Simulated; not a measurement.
The calculation used DFT PBE, scalar-relativistic, plane waves, PAW. Settings: cutoff 420 eV, Γ-centred meshes spaced at most about 0.3 Å⁻¹, and about 0.25 Å⁻¹ or finer for metals (2π included), Gaussian smearing. No spin polarisation.

All energies are static (0 K, no zero-point motion).

**Question.** Order these relaxed structures of Zr2GaTeSe by energy, lowest first, with the energy over the lowest of them.
A.

```
CELL_PARAMETERS angstrom
3.75813 0.00000 0.00000
0.00000 3.75813 0.00000
0.00000 0.00000 8.26632
ATOMIC_POSITIONS crystal
Zr 0.50000 0.50000 0.82605
Zr 0.50000 0.50000 0.17395
Ga 0.50000 0.50000 0.50000
Te 0.00000 0.00000 0.50000
Se 0.00000 0.00000 0.00000
```

B.

```
CELL_PARAMETERS angstrom
5.10878 0.00000 0.00000
-2.55439 4.42434 0.00000
0.00000 0.00000 5.75091
ATOMIC_POSITIONS crystal
Zr 0.66667 0.33333 0.50000
Zr 0.00000 0.00000 0.50000
Ga 0.00000 0.00000 0.00000
Te 0.66667 0.33333 0.00000
Se 0.33333 0.66667 0.50000
```

**Answer.** B (0 meV/atom), A (86 meV/atom). Forms: B P-6m2; A P4/mmm. Counting Se or Te atoms around Ga and Zr (for each partner element, those within 1.25 times its shortest distance or 1.15 times the sum of covalent radii, where it is the nearest in units of that sum or under 1.3; a plus sign parts groups by distance over the sum of covalent radii; a slash parts the counts of unlike sites): B has Zr 3/5, Ga 3; A has Zr 4+4, Ga 4. Both come from invented guesses. The lowest form computed isn't among them: it has space group P3m1 (No. 156), 26.2 Å³/atom and lies 0.73 eV/atom below the best shown.

These runs have no spin–orbit coupling, which can matter for Te. A magnetic state wasn't ruled out in cells without spin, among them P-6m2, P4/mmm. Cells relaxed within their symmetry can be saddle points. Some types were kept out of the candidates beforehand, so the set may lack a known form.
